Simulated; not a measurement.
Structure optimisation: silicon, fcc

These are results of an electronic-structure code, DFT, LDA (PW92), plane waves (420 eV) with PAW, scalar-relativistic, not measurements. The PAW files were generated under PBE, with cores re-solved for the functional.

k-point mesh 14×14×14, Fermi-Dirac smearing 0.1 eV, no spin polarisation. Cell and atoms relax.

Starting structure:

```
Si
1.0
     0.00000    1.95811    1.95811
     1.95811    0.00000    1.95811
     1.95811    1.95811    0.00000
Si
1
Direct
  0.00000 0.00000 0.00000
```

**Question.** The pressure at the start is -6.0 GPa. By how much does the volume change?

**Answer.** From 15.02 to 13.88 Å³ per atom, -7.6 %. The final cell has a = 3.815 Å.

**Question.** How much energy does the relaxation gain?

**Answer.** 23.0 meV per atom.

Path of the relaxation (the plane waves are chosen anew near the end, which can shift the energy a little):

```
step  E − E(final) (meV/atom)  V (Å³/atom)  P (GPa)  max force (eV/Å)
   0                    22.96       15.015    -6.01             0.000
   1                     1.42       14.162    -1.74             0.000
   2                    -0.23       13.842     0.25             0.000
   3                    -0.24       13.880     0.00             0.000
   4                     0.00       13.880    -0.04             0.000
```

Cost: the run behind this needed 1.5 s (wall time) on 2 threads of Arm Neoverse V2. The host was shared with other jobs. The program was a development build.
